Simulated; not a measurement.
Rocksalt MgTe (r2SCAN geometry), in the program:

```yaml
crystal:
  lattice:
    - [0.00000, 2.97540, 2.97540]
    - [2.97540, 0.00000, 2.97540]
    - [2.97540, 2.97540, 0.00000]
  atoms:
    - { symbol: Mg, position: [0.00000, 0.00000, 0.00000] }
    - { symbol: Te, position: [0.50000, 0.50000, 0.50000] }
```

G0W0@PBE with 198 empty bands, a screening cutoff of 140 eV and a 4×4×4 mesh (PAW, contour deformation) gives 1.213 eV over the mesh points, from a PBE gap of 0.418 eV; it sums over 211 bands with 181 plane waves in the screening and a wave cutoff of 420 eV. No extrapolation in bands, cutoff or mesh was made for G0W0. Note: simulated data, non-magnetic, for a generated structure that need not be the stable one.

Question: Estimate the gap with starting point r2SCAN.

Answer: 1.501 eV (+0.288 eV), from a Kohn-Sham gap of 0.973 eV.

Question: Estimate the gap with empty bands 85, screening cutoff 80 eV.

Answer: 1.085 eV (-0.128 eV), from a Kohn-Sham gap of 0.418 eV.

No spin-orbit coupling is included; it can move band edges with weight on the heavy atoms by tenths of an eV.

Cost: 3 timed runs behind this (inputs of 2 atoms) took 8.3 to 34 s of wall time each, on 2 threads (processor not recorded). Launch command: `dft run input.yaml --threads 2 --pin off --max-ram 3686MiB --backend cpu --events-out ev --progress --plain --runs-dir out`. The program was a development build.
